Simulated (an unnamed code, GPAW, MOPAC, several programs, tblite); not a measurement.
# PdTe₂ (1T monolayer) from semi-empirical methods to plane-wave DFT

PdTe₂ as a 1T monolayer, relaxed with r2SCAN in the unnamed code, was computed with several methods. The sheet's in-plane cell has a = 3.988 Å, b = 3.988 Å (γ = 120.0°), and its outermost atoms lie 2.78 Å apart along the normal. Around Pd lie 6 Te at 2.69 Å; around Te lie 3 Pd at 2.69 Å. All values are calculated for a non-magnetic cell, which may be hypothetical.

```xyz
3
Lattice="3.9876 0.0000 0.0000 -1.9938 3.4534 0.0000 0.0000 0.0000 30.6185" Properties=species:S:1:pos:R:3 pbc="T T F"
Pd    0.0000    0.0000    9.0000
Te    0.0000    2.3022   10.3909
Te    1.9938    1.1511    7.6091
```
The sheet repeats along a and b alone.

Gaps and times are for a single point on this cell. Times are rough, from shared hosts (Arm Neoverse V1), and each method has its own mesh and cell size. PM6 (MOPAC) and PM7 (MOPAC): levels, charges or heat of formation failed a check of plausibility, so no values are given. PM6 (MOPAC), PM7 (MOPAC), GFN1-xTB (tblite), GFN2-xTB (tblite) treat a cluster of cells at its zone centre, which samples few k points: where these miss a band edge, the gap comes out too large for that reason alone. Gaps from k meshes are read at a limited set of points (mesh, symmetry points, PBE's band edges), so each method's own least gap may be somewhat smaller. xTB and the PM methods were fitted mostly to molecules, and can miss a solid's gap by electronvolts. Minimal bases can be far off for gaps. GLLB-SC's gap includes the derivative discontinuity. d marks a direct gap, i an indirect one (no mark: not told apart), a dash a value that wasn't computed or didn't pass its checks.

```json
{"method": "GFN1-xTB (tblite)", "kind": "tight binding", "gap (eV)": "0.81", "atoms computed": "27"}
{"method": "GFN2-xTB (tblite)", "kind": "tight binding", "gap (eV)": "0.46", "atoms computed": "27"}
{"method": "light PBE (260 eV and a coarse mesh)", "kind": "light plane-wave", "gap (eV)": "0.17 i", "atoms computed": "3", "processor time": "5 s"}
{"method": "PM6 (MOPAC)", "kind": "semi-empirical", "gap (eV)": "–", "atoms computed": "27"}
{"method": "PM7 (MOPAC)", "kind": "semi-empirical", "gap (eV)": "–", "atoms computed": "27"}
{"method": "PBE/single zeta (GPAW)", "kind": "small basis", "gap (eV)": "0.17 i", "atoms computed": "3"}
{"method": "PBE", "kind": "semilocal", "gap (eV)": "0.20 i", "atoms computed": "3", "processor time": "20 s"}
{"method": "r2SCAN", "kind": "semilocal", "gap (eV)": "0.33 i", "atoms computed": "3", "processor time": "55 s"}
{"method": "GLLB-SC (GPAW)", "kind": "model potential", "gap (eV)": "0.23", "atoms computed": "3"}
```

Against r2SCAN (0.33 eV) and with closed or daggered gaps left aside, the nearest gap at the points sampled is that of GLLB-SC (GPAW) (-0.10 eV) and the farthest that of GFN1-xTB (tblite) (+0.48 eV). r2SCAN is only a yardstick of convenience: semilocal gaps usually lie below measured ones, which GLLB-SC and hybrids aim to mend.

No spin-orbit coupling is included; it can move band edges with weight on the heavy atoms by tenths of an eV.
